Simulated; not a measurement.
Theory: DFT PBE, scalar-relativistic, plane waves, PAW. All cells share a 420 eV cutoff and Γ-centred k meshes spaced about 0.3 Å⁻¹ or finer (0.25 for metals, 2π included). Collinear spin where magnetic atoms keep a moment.

A search over trial structures of Be2CoO3 gave this relaxed cell. It has ferromagnetic moments up to 2.3 μB.

```yaml
crystal:
  lattice:
    - [2.73240, 0.00000, 0.00000]
    - [-1.36620, 2.36632, 0.00000]
    - [0.00000, 0.00000, 7.47929]
  atoms:
    - { symbol: Be, position: [0.00000, 0.00000, 0.01791] }
    - { symbol: Be, position: [0.66667, 0.33333, 0.31270] }
    - { symbol: Co, position: [0.33333, 0.66667, 0.64583] }
    - { symbol: O, position: [0.66667, 0.33333, 0.09125] }
    - { symbol: O, position: [0.33333, 0.66667, 0.38249] }
    - { symbol: O, position: [0.00000, 0.00000, 0.79981] }
```

**Question.** Is this structure dynamically stable?

**Answer.** As far as tested, yes. The phonons on a 3×3×1 q mesh of the computed 6-atom cell show no imaginary mode. (Phonon run: 12×12×4 k mesh, Gaussian smearing of 0.10 eV.) The optical modes at Γ run from 136 to 922 cm⁻¹. Be on its first site is surrounded by 4 O at 1.63–1.67 Å; Be on its second site has 4 O at 1.66 Å; Co has 4 O at 1.95–1.97 Å; O on its first site has 4 Be at 1.66–1.67 Å; 2 more sites not described.

In such compounds of Co a zero gap at this level may well be an artefact, since no Hubbard U is applied. Phonons of metals hang on the k mesh and the smearing.

Wall time of the runs, where recorded: PBE cell relaxation (6 atoms), 2 min on one thread; PBE phonon run, 13 min on 3 threads. They ran on Intel Xeon Platinum 8375C (Ice Lake). Launch command of the longer: `dft run input.yaml --threads 3 --pin off --max-ram 7680MiB --backend cpu --events-out ev --progress --plain --runs-dir out`. The times give a sense of scale, and aren't a controlled comparison. The hosts were shared, and the program was a development build.
